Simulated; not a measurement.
Computed with DFT PBE, scalar-relativistic, plane waves, PAW. Several structures of MgZr2N2 were relaxed, and the powder pattern of one of them was computed from 10° to 70° in 2θ (λ = 1.5406 Å; lines under 1 % are left out).

Cu Kα1 powder pattern (kinematic, no thermal factors).
| 2θ (°) | relative intensity |
| --- | --- |
| 13.26 | 52 |
| 26.69 | 9 |
| 28.34 | 13 |
| 34.22 | 100 |
| 39.31 | 57 |
| 40.52 | 26 |
| 41.66 | 11 |
| 43.92 | 5 |
| 48.16 | 6 |
| 54.99 | 1 |
| 55.91 | 2 |
| 56.81 | 18 |
| 57.73 | 35 |
| 58.62 | 4 |
| 63.84 | 3 |
| 64.69 | 3 |
| 68.02 | 28 |
| 69.67 | 3 |
| 69.68 | 13 |

Question: Which structure gives it?
A.

Space group I4/mmm (No. 139). a = 3.238 Å, b = 3.238 Å, c = 13.347 Å, α = 90.00°, β = 90.00°, γ = 90.00°
| atom | site | symmetry | x | y | z |
| --- | --- | --- | --- | --- | --- |
| Mg | 2b | 4/mmm | 0.5000 | 0.5000 | 0.0000 |
| Zr | 4e | 4mm | 0.0000 | 0.0000 | 0.1677 |
| N | 4e | 4mm | 0.5000 | 0.5000 | 0.1655 |

B.

Space group P6_3/mmc (No. 194). a = 3.215 Å, b = 3.215 Å, c = 15.934 Å, α = 90.00°, β = 90.00°, γ = 120.00°
```csv
atom,site,symmetry,x,y,z
Mg,2a,-3m.,0.0000,0.0000,0.5000
Zr,4f,3m.,0.6667,0.3333,0.3425
N,4f,3m.,0.3333,0.6667,0.4162
```

C.

Space group P3m1 (No. 156). a = 3.226 Å, b = 3.226 Å, c = 7.842 Å, α = 90.00°, β = 90.00°, γ = 120.00°
```csv
atom,site,symmetry,x,y,z
Mg,1a,3m.,0.0000,0.0000,0.9974
Zr,1c,3m.,0.6667,0.3333,0.6756
Zr,1b,3m.,0.3333,0.6667,0.3433
N,1b,3m.,0.3333,0.6667,0.8424
N,1a,3m.,0.0000,0.0000,0.5114
```

D.

Space group P-3m1 (No. 164). a = 3.587 Å, b = 3.587 Å, c = 8.287 Å, α = 90.00°, β = 90.00°, γ = 120.00°
```
atom  site  symmetry       x       y       z
  Mg    1b      -3m. 0.0000  0.0000  0.5000
  Zr    2d       3m. 0.3333  0.6667  0.1569
   N    2d       3m. 0.3333  0.6667  0.8892
```

Answer: A. Its strongest line, at 2θ = 34.22°, has d = λ/(2 sin θ) = 2.618 Å and is the (1 0 3) reflection of the conventional I4/mmm cell with a = 3.238 Å, c = 13.347 Å. The others have their strongest lines at 32.6° (B); 39.6° (C); 30.7° (D).

The cells needn't be stable.
